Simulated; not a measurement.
# CdPt in the L10 ordering: electron–phonon coupling and resistivity, part 2 of 5

Question: is the lattice of CdPt in the L10 ordering stable, and if so, what are its coupling constant and resistivity?

DFT PBEsol, scalar-relativistic, plane waves, PAW.

So far. Step 2 (Rough relaxation): The largest force is now zero by symmetry and the largest stress component 0.35 GPa. Step 3 (Relaxation): The largest force is now zero by symmetry and the largest stress component 0.0045 GPa. The relaxed cell has a = 2.946, c = 3.831 Å (conventional setting).

The structure was built from a prototype and need not be the compound's stable phase.

## Step 4: Tight relaxation

No force is left; the cell is relaxed once more with another smearing and tight thresholds.

File input.yaml:

```yaml
crystal:
  lattice:
    - [2.9459285996, 0.0, 0.0]
    - [0.0, 2.9459285996, 0.0]
    - [0.0, 0.0, 3.8307241493]
  atoms:
    - { symbol: Cd, position: [0.0, 0.0, 0.0] }
    - { symbol: Pt, position: [0.5, 0.5, 0.5] }
kpoints:
  mp_grid: { grid: [10, 10, 8] }
hamiltonian:
  xc: pbesol
scf:
  occupations: { method: methfessel_paxton, width: 0.2 }
output:
  forces: true
  stress: true
  eigenvalues: true
relax:
  adjacent_minimum: "off"
  f_tol: 0.001
  max_steps: 60
  cell: { stress_tol: 0.01 }
```

The run is started by

```
dft run input.yaml --threads 4 --pin off --max-ram 8192MiB --backend cpu --events-out ev --progress --plain --runs-dir out
```

Numbers of over 12 decimals in the logs are rounded to 6 here.

Log:

```text
[the first part of the log is left out]
  E_xc         = -437.150961
  E_vxc        = -525.270950  (∫ρ·V_xc dr)
  E_paw        = -13329.329512  (= ΣΔE_a)
  E_vpaw       = -829.017506  (= ΣTr[D̂ρ^β])
  E_aug_tail   = 0.000184  (compensation charges beyond the density's cutoff)
  E_ewald      = -5891.279285
  E_core_change = 0.628941  (= ΣΔE_core)
  E_smearing   = -0.000919  (= −TS)
  E_closure    = 0.000000  (closes the sum)
  Σ components = -20568.544330   (vs F -20568.544330, Δ=0.00e0)
[...]
--- Stress (GPa, compression-positive) ---
        0.000055       0.000000       0.000000
        0.000000       0.000055       0.000000
        0.000000       0.000000      -0.000083
  P = ⅓ Tr σ = 0.0000 GPa (0.000 kbar)
--- Band table (eV; the first three rows and the last of 105) ---
[...]
--- Relaxed structure (4 steps of the walk, 3 accepted, 1 SCFs on fresh bases) ---
[...]
cell:  # Å, volume = 33.2430 Å³
    - [2.944952, 0, 0.0]
    - [0, 2.944952, 0.0]
    - [0.0, 0.0, 3.833044]
  atoms:
    - { symbol: Cd, position: [0, 0, 0.0] }
    - { symbol: Pt, position: [0.5, 0.5, 0.500000] }
```

The job ended after 4.3 s (4 threads of Arm Neoverse V2, shared host; peak memory 0.34 GiB).

Little changed from the start: no atom moved by 0.005 Å and no cell edge by 0.1 %.

Numbers from this step:

| Property | Result |
| --- | --- |
| pressure | 8.77e-6 GPa |

The largest force is now zero by symmetry and the largest stress component 8.3e-5 GPa, small enough for phonons.

## Step 5: Lattice stability: q 2×2×1, k 6×6×4

Couplings are defined for a stable lattice alone, so phonons come first.

File input.yaml:

```yaml
crystal:
  lattice:
    - [2.9449521641, 0.0, 0.0]
    - [0.0, 2.9449521641, 0.0]
    - [0.0, 0.0, 3.8330437598]
  atoms:
    - { symbol: Cd, position: [0.0, 0.0, 0.0] }
    - { symbol: Pt, position: [0.5, 0.5, 0.5] }
kpoints:
  mp_grid: { grid: [6, 6, 4] }
hamiltonian:
  xc: pbesol
scf:
  occupations: { method: methfessel_paxton, width: 0.2 }
output:
  eigenvalues: true
phonons:
  method: dfpt
  qmesh: [2, 2, 1]
  temperatures: { t_max: 1000, t_step: 50 }
  qpath:
    path:
      - [[0.0, 0.0, 0.0], [0.0, 0.5, 0.0], [0.5, 0.5, 0.0], [0.0, 0.0, 0.0], [0.0, 0.0, 0.5], [0.0, 0.5, 0.5], [0.5, 0.5, 0.5], [0.0, 0.0, 0.5]]
      - [[0.0, 0.5, 0.0], [0.0, 0.5, 0.5]]
      - [[0.5, 0.5, 0.0], [0.5, 0.5, 0.5]]
    npoints: 10
```

Log:

```text
[...]
Crystal: 2 atoms, lattice volume = 33.243 Å³
Basis set: ecut = 420 eV, 633 PW (Γ), exchange–correlation on 40×40×54 points (8 copies of the dense FFT grid, shifted against one another)
Bands: 23, of which v1, the nominal top of the filled ones, is band 19 counted from 1 (18 counted from 0)
Symmetry: 16 space group operations
k-points: 30 of 144
[...]
SCF iter   1: F=—  HF=-20568.592370 eV  |F-HF|=—  |Δ(HF+E_count)|=         —  Δρ=1.42e-2  dr2=8.15e-2  ethr=1.77e-3  ⟨swp⟩=4.8  Hψ=2575  notcnv=0
[...]
SCF iter   9: F=-20568.573688 eV  HF=-20568.573688 eV  |F-HF|=0.00e0  |Δ(HF+E_count)|=  7.28e-12  S|Δr|=    0.00e0  Δρ=4.13e-8  dr2=4.08e-13  ethr=1.00e-12  ⟨swp⟩=5.0  Hψ=2636  notcnv=0
SCF 1 converged in 9 iterations: F = -20568.573688 eV  dr2 = 4.08e-13
[...]
phonons: the bands overlap, so this run is a metal and interpolates without the dipole-dipole term. If the crystal is really an insulator or semiconductor, its LO-TO splitting is missing
NSCF: frozen V_eff on 30 k-points
WARN: eigensolver did not converge (k=5): 1 band(s) unlocked after 20 sweeps at ethr=1.06e-12 eV (storage-precision floor; scheduled 1.00e-12 eV) (lowest unlocked band 22, counted from 0; max residual 1.97e-5 eV among the unlocked bands, 1.97e-5 eV over every band; other slots of this pass that fall short are told together in one closing line; warning suppressed until the next SCF loop or pass starts)
WARN: eigensolver did not converge in 4 slots of this pass, the one above among them; of largest residual over every band (k=5): 1 band(s) unlocked (lowest unlocked band 22, counted from 0; max residual 1.97e-5 eV among the unlocked bands, 1.97e-5 eV over every band); of lowest unlocked band (k=5): band 22
[...]
DFPT response loops at q = (0, 0, 0) (fractional): preconditioner auto → Kerker (q_TF=auto, 2.790 Å⁻¹) (partly filled bands, converged f_vac=0.000); β = 1.00, the filter's whole step (`scf.mixing.beta` (0.50) is not read by the response loops under this deck's `scf.mixing.preconditioner`; to damp them name `kerker` or `kerker_dos`, under which they read `scf.mixing.beta`, and type it under 1.00, their step now; both keys bind the ground state too); Broyden in place of MSR1
[...]
SCF converged after 9 iterations
Stability not checked: this state was not tested for a lower state beside it, because cold or Methfessel-Paxton smearing, or corrected tetrahedra, fill the levels in a way that the test cannot read (fill_not_monotonic; see scf.lower_state_search)
Free energy (F): -20568.573688 eV
[...]
Internal energy: -20568.575060 eV  (E = F + TS)
E sigma→0 (E₀):  -20568.574031 eV
Entropy (-TS):   0.001372 eV (0.686 meV/atom)
Fermi energy:    19.866562 eV
Step filling:    the computed levels leave a gap of 0.0034 eV = 0.0 smearing widths at the electron count; against every level under it full and every level over it empty, smearing changes F+E_penalty+E_count by -0.468 meV and its σ→0 estimate by -0.811 meV
[...]
--- Band table (eV; the first three rows and the last of 30) ---
  k-point 0: bands = [... 15 lower, 16.2410, 18.4063, 18.4063, 18.9173, 21.3917, 27.2593, 28.4657, 28.4657]
  k-point 1: bands = [... 15 lower, 15.7151, 18.0082, 18.0082, 18.7641, 18.8708, 29.9889, 29.9889, 31.3580]
  k-point 2: bands = [... 15 lower, 15.3194, 17.4364, 17.6479, 17.6479, 18.8243, 33.5091, 33.5091, 33.5800]
  k-point 29: bands = [... 15 lower, 15.3738, 18.1652, 19.8765, 23.8186, 25.0352, 25.0352, 25.2778, 25.9536]
--- Phonons (Γ-DFPT): 4 representative perturbations + reference (Σ response iterations 12) ---
  ASR residual: 1.201e-4 → 0.000e0 eV/Å²; symmetrization residual: 2.121e-5 eV/Å²
  ASR residual per site (eV/Å²): 1.05e-4 1.20e-4
  Γ frequencies (cm⁻¹): 0.00 0.00 0.00 128.51 128.51 178.79
--- Phonons (arbitrary-q DFPT): 3 irreducible q on the 2×2×1 mesh ---
  q = [0.0000, 0.0000, 0.0000] (star 1, of the zone-centre solve; hermiticity 5.06e-6, symmetrization 1.08e-12): -0.00 0.00 0.00 128.51 128.51 178.79
  q = [0.0000, -0.5000, 0.0000] (star 2, 6 solved perturbations on 48 of 144 k-point pairs; hermiticity 2.14e-7, symmetrization 1.07e-7): 85.25 97.78 103.46 120.72 136.48 183.59
  q = [-0.5000, -0.5000, 0.0000] (star 1, 4 solved perturbations in 156 linear systems a pass and spin channel, the states on 48 of 144 k-point pairs; hermiticity 5.60e-7, symmetrization 4.13e-10): 91.39 91.39 116.86 127.60 183.87 183.87
  sum rule: each row above includes the acoustic sum rule's correction from the zone centre's row sums; it moved no ω² by more than (0.50 cm⁻¹)²
  mesh force constants: q→R imaginary residual 3.33e-40; ASR residual 1.201e-4 → 0.000e0 eV/Å²; symmetrization residual 2.109e-15 eV/Å²
  interpolated dispersion: 93 rows × 6 modes
  density of states and harmonic sums: on the 22×22×16 q-mesh, interpolated from the force constants of a 2×2×1 supercell (no non-analytic term)
  largest difference from the sums on the solved wave vectors: F 1.53e-1 eV, S 2.18e-4 and C_V 6.46e-5 eV/K
  zero-point energy: 0.044345 eV/cell   skipped modes (ω ≤ 0): 3   left out of the sums: 6.46e-5 of the cell's modes: C_V's classical limit lies that fraction below 3 k_B per atom; for a crystal, a wire or a layer, F and S can be off by more, and a phonons.interpolated_qmesh denser along its periods is the remedy for the sampling
```

Wall time 11 s (4 threads); peak memory 0.4 GiB; 40 s of CPU time.

This step gave:

```
zero point energy                                                              : 0.04435 eV/cell
share of imaginary modes in the plain interpolation between solved wavevectors : 0
highest frequency, solved or plainly interpolated                              : 183.9 cm⁻¹
Debye temperature (second moment)                                              : 230 K
```

Solved on the 2×2×1 mesh alone; all other wavevectors are interpolated, and an axis with one point has no dispersion of its own. Phonon branches along the path, in cm⁻¹:

```csv
point,branch 1,branch 2,branch 3,branch 4,branch 5,branch 6
Γ,0,0,0,128,128,179
halfway,50,61,90,119,156,164
X,85,98,104,121,136,184
halfway,91,92,110,132,157,182
M,91,91,117,128,184,184
halfway,69,82,102,143,153,162
Γ,0,0,0,128,128,179
halfway,47,47,65,120,120,166
Z,78,78,102,102,108,142
halfway,82,100,102,106,140,149
R,85,98,104,121,136,184
halfway,106,110,122,132,135,174
A,117,123,123,128,165,165
halfway,104,104,108,136,142,142
Z,78,78,102,102,108,142
jump to X,85,98,104,121,136,184
halfway,85,98,104,121,136,184
R,85,98,104,121,136,184
jump to M,91,91,117,128,184,184
halfway,106,106,117,128,176,176
A,117,123,123,128,165,165
```

The phonon branches as a text plot (rows in cm⁻¹):

```
    180 |**   *********      **        *****            ******
    172 |  * *     *   **   *  *            *                 **
    165 |   *          * ***    *            ****               *
    157 |   *     *     *             *      *   *
    149 |  * *   *       **      *   *            *
    142 |     *         ** *      *****     *      *****
    134 | *    ****    *  * **         ******    ****   *****
    126 |**    **  ****    *****    *      * ****            ****
    119 |  ** *     ***         *      ***********      *********
    111 |    *   ***             ***  *   ***   **** ***       *
    103 |   * ***      ***        **********       ** ******* *
     96 |      *** *  *** *      *    *** *         *   ******
     88 |      ********             *  ***              *****
     80 |    **        *** *      *****              ***
     73 |  **            *       *
     65 |    *            *     *
     57 |   *             * *
     50 |  *               *    *
     42 | **                   *
     34 |                   *
     27 | *                  * *
     19 |**                  *
     11 |*                    *
      4 |
         Γ     X     M       Γ    Z     R     A       Z|X  R|M  A
```

Lowest modes at the softest wavevector of the mesh. Modes at q = (0.500, 0.000, 0.000), with each element's share of the kinetic energy:

```csv
mode,frequency (cm⁻¹),Cd %,Pt %
1,85.3,0,100
2,97.8,100,0
3,103.5,0,100
4,120.7,0,100
5,136.5,100,0
6,183.6,100,0
```

Displacements in mode 1 (85.3 cm⁻¹), the largest set to 1, in the home cell:
```
Cd1 0.00 0.00 0.00
Pt2 0.00 1.00 0.00
```

Displacements in mode 4 (120.7 cm⁻¹), the largest set to 1, in the home cell:
```
Cd1 0.00 0.00 0.00
Pt2 1.00 0.00 0.00
```

Among the solved wavevectors the lowest mode, translations apart, is 85.3 cm⁻¹, so these are real on this k mesh.

## Step 6: Electron–phonon run: q 2×2×1, k 6×6×4, scattering 8×8×8

The cheapest meshes give a first estimate and the cost of a run.

Edit input.yaml of step 5 so:

```diff
@@ -26 +26,5 @@
     npoints: 10
+  electrical_resistivity:
+    mesh: [8, 8, 8]
+    temperatures: [20.0, 50.0, 77.0, 100.0, 150.0, 200.0, 300.0, 400.0, 600.0, 800.0]
+  electron_occupations: "off"
```

Log:

```text
[...]
Crystal: 2 atoms, lattice volume = 33.243 Å³
Basis set: ecut = 420 eV, 633 PW (Γ), exchange–correlation on 40×40×54 points (8 copies of the dense FFT grid, shifted against one another)
Bands: 23, of which v1, the nominal top of the filled ones, is band 19 counted from 1 (18 counted from 0)
Symmetry: 16 space group operations
k-points: 30 of 144
[...]
SCF iter   1: F=—  HF=-20568.592370 eV  |F-HF|=—  |Δ(HF+E_count)|=         —  Δρ=1.42e-2  dr2=8.15e-2  ethr=1.77e-3  ⟨swp⟩=4.8  Hψ=2575  notcnv=0
[...]
SCF iter   9: F=-20568.573688 eV  HF=-20568.573688 eV  |F-HF|=0.00e0  |Δ(HF+E_count)|=  7.28e-12  S|Δr|=    0.00e0  Δρ=4.13e-8  dr2=4.08e-13  ethr=1.00e-12  ⟨swp⟩=5.0  Hψ=2636  notcnv=0
SCF 1 converged in 9 iterations: F = -20568.573688 eV  dr2 = 4.08e-13
[...]
SCF iter   1: F=—  HF=-20568.592370 eV  |F-HF|=—  |Δ(HF+E_count)|=         —  Δρ=1.42e-2  dr2=8.15e-2  ethr=1.77e-3  ⟨swp⟩=4.8  Hψ=2575  notcnv=0
[...]
SCF iter   9: F=-20568.573688 eV  HF=-20568.573688 eV  |F-HF|=0.00e0  |Δ(HF+E_count)|=  7.28e-12  S|Δr|=    0.00e0  Δρ=4.15e-8  dr2=4.08e-13  ethr=1.00e-12  ⟨swp⟩=2.0  Hψ=1352  notcnv=0
SCF 2 converged in 9 iterations: F = -20568.573688 eV  dr2 = 4.08e-13
[...]
SCF converged after 9 iterations
[...]
Free energy (F): -20568.573688 eV
[...]
Internal energy: -20568.575060 eV  (E = F + TS)
E sigma→0 (E₀):  -20568.574031 eV
Entropy (-TS):   0.001372 eV (0.686 meV/atom)
Fermi energy:    19.866562 eV
[...]
--- Band table (eV; the first three rows and the last of 30) ---
  k-point 0: bands = [... 15 lower, 16.2410, 18.4063, 18.4063, 18.9173, 21.3917, 27.2593, 28.4657, 28.4657]
  k-point 1: bands = [... 15 lower, 15.7151, 18.0082, 18.0082, 18.7641, 18.8708, 29.9889, 29.9889, 31.3580]
  k-point 2: bands = [... 15 lower, 15.3194, 17.4364, 17.6479, 17.6479, 18.8243, 33.5091, 33.5091, 33.5800]
  k-point 29: bands = [... 15 lower, 15.3738, 18.1652, 19.8765, 23.8186, 25.0352, 25.0352, 25.2778, 25.9536]
[...]
ASR residual: 7.747e-5 → 0.000e0 eV/Å²; symmetrization residual: 7.192e-7 eV/Å²
  ASR residual per site (eV/Å²): 7.74e-6 7.75e-5
  Γ frequencies (cm⁻¹): 0.00 0.00 0.00 128.51 128.51 178.79
--- Phonons (arbitrary-q DFPT): 3 irreducible q on the 2×2×1 mesh ---
[...]
interpolated dispersion: 93 rows × 6 modes
[...]
--- Electrical resistivity: potentials and phonons of a 2×2×1 supercell ---
  scattering by harmonic phonons alone, with no dipole-dipole term; scattering by other electrons, impurities, surfaces and spin disorder is left out, and so is spin–orbit coupling
  the resistivity is that of a variational response, whose dependence on the energy is improved iteratively
  at the Fermi level of each mesh (of a tensor a third of its trace):
           mesh   spin    states/(eV spin)  plasma energy (eV)         λ      λ_tr    ħω_log (meV)
          8×8×8                     0.2230              6.5938    0.1060    0.1063          12.624
          4×4×4                     2.8116              5.6230    0.1028    0.5897          12.010
  resistivity on the deck's mesh, µΩ·cm:
     T (K)       trace/3  mesh converged            xx            yy            zz    lowest order   relaxation time
     20.00     6.4598e-3              no     7.9997e-3     7.9998e-3     3.3799e-3       1.2253e-2         8.7414e-3
     50.00     2.2499e-1              no     2.7605e-1     2.7605e-1     1.2287e-1       2.7684e-1         2.3071e-1
     77.00     5.7856e-1              no     7.1188e-1     7.1188e-1     3.1193e-1       6.3482e-1         5.7426e-1
    100.00     8.8820e-1              no      1.0939e0      1.0939e0     4.7685e-1       9.5376e-1         8.7747e-1
    150.00      1.5511e0              no      1.9110e0      1.9110e0     8.3128e-1        1.6706e0          1.5306e0
    200.00      2.2139e0              no      2.7260e0      2.7261e0      1.1896e0        2.4052e0          2.1853e0
    300.00      3.5121e0              no      4.3194e0      4.3194e0      1.8974e0        3.8627e0          3.4682e0
    400.00      4.8009e0              no      5.8990e0      5.8990e0      2.6047e0        5.2676e0          4.7412e0
    600.00      7.3040e0              no      8.9669e0      8.9670e0      3.9782e0        7.9270e0          7.2114e0
    800.00      9.7385e0              no      1.1953e1      1.1953e1      5.3088e0        1.0461e1          9.6077e0
  mean free path at 20 K (of a tensor a third of its trace): 30395 nm by what each carries, 22835 by the Fermi surface alone
  Hall coefficient in a weak field at 20 K (a third of the trace): -1.019e-10 m³/C (how far it moves between the two finest meshes is not known); by each state's relaxation time: -1.004e-10 m³/C; by a constant relaxation time: -1.747e-12 m³/C
[...]
the resistivity times a path that all electrons share, by the Fermi surface of the deck's mesh alone (a third of the trace): 1.414e-15 Ω·m²
  not converged in the mesh (λ; λ_tr; the resistivity at 20 K by 18.79 %; the resistivity at 50 K by 92.30 %; the resistivity at 77 K by 106.91 %; the resistivity at 100 K by 100.20 %; the resistivity at 150 K by 90.89 %; the resistivity at 200 K by 81.83 %; the resistivity at 300 K by 73.37 %; the resistivity at 400 K by 71.48 %; the resistivity at 600 K by 69.12 %; the resistivity at 800 K by 66.69 %): between neig [...]
  vibrations of 4 cells: unjudged by the run; compare a larger repeat
  the changes of the potential over all sites missed a rigid shift's by 0.00 % (the site terms' by 0.08 %)
  between the force constants' wavevectors the phonons are obtained by Fourier interpolation alone: phonons.electron_occupations is off
```

It took 24 s on 4 threads; peak memory 0.46 GiB.

Numbers from this step:

| Quantity | Value |
| --- | --- |
| resistivity at 300 K | 3.512 μΩ cm, mean of the axes |
| coupling constant λ | 0.106 |
| density of states at the Fermi level | 0.223 states/eV a spin and cell |
| log mean phonon energy ħω_log | 12.62 meV |
| transport coupling constant λ_tr | 0.1105, 0.1105, 0.09783 (xx, yy, zz) |
| Drude plasma energy | 5.679, 5.679, 8.119 eV (xx, yy, zz) |
| resistivity times mean free path | 16.69, 16.69, 9.053 × 10⁻¹⁶ Ω m² (xx, yy, zz) |
| second-moment phonon energy ħω₂ | 13.89 meV, from the broadened α²F curve |
| coupling λ by branch | 0.0276, 0.0209, 0.023, 0.014, 0.0103, 0.0101 (branches by rank of frequency) |

The Eliashberg function α²F has structure finer than the step of the table below, so its rows give means over 1 meV, whole bins alone (the curve runs from 0.089 to 22.7 meV). Peaks (meV: height): α²F 12.9: 0.145, 19.0: 0.0484, 21.8: 0.0447; α²F tr 12.9: 0.162, 16.3: 0.0638, 21.8: 0.0417.

Eliashberg function α²F against phonon energy; means over each step:

```csv
phonon energy (meV),α²F,α²F tr
1,0,0
2,7.7e-5,4.8e-6
3,3.9e-4,1.3e-4
4,0.00148,5.0e-4
5,0.00299,0.00118
6,0.00489,0.00250
7,0.00814,0.00530
8,0.0130,0.0101
9,0.0214,0.0188
10,0.0402,0.0374
11,0.0594,0.0628
12,0.0984,0.118
13,0.111,0.126
14,0.0453,0.0501
15,0.0399,0.0347
16,0.0425,0.0465
17,0.0426,0.0474
18,0.0342,0.0311
19,0.0387,0.0308
20,0.0253,0.0211
21,0.0321,0.0277
22,0.0392,0.0374
```

Resistivity, by row:

```csv
T (K),ρ_xx (μΩ cm),ρ_yy,ρ_zz,"ρ by Ziman's lowest order, mean","ρ by relaxation times, mean",within 2 % of the coarser mesh
20,0.008,0.008,0.00338,0.01225,0.008741,no
50,0.2761,0.2761,0.1229,0.2768,0.2307,no
77,0.7119,0.7119,0.3119,0.6348,0.5743,no
100,1.094,1.094,0.4768,0.9538,0.8775,no
150,1.911,1.911,0.8313,1.671,1.531,no
200,2.726,2.726,1.19,2.405,2.185,no
300,4.319,4.319,1.897,3.863,3.468,no
400,5.899,5.899,2.605,5.268,4.741,no
600,8.967,8.967,3.978,7.927,7.211,no
800,11.95,11.95,5.309,10.46,9.608,no
```

Some states were left unconverged by the eigensolver. By its own test the run is not converged in the mesh. λ = 0.106 and 3.51 μΩ cm at 300 K. The run's own test puts 73 % between its two finest meshes on the component of the resistivity at 300 K that moves most, so it is not converged.

(Continued in part 3 of 5.)

[Logs are printed without paths, hosts, clocks, repeated set-up lines and the standing remarks that a program may print on its own settings, such as how far it seeks lower states.]

[Hosts, paths, dates, database ids (printed as entryN), source tags and the programs' standing remarks are cut or masked in the printed files.]
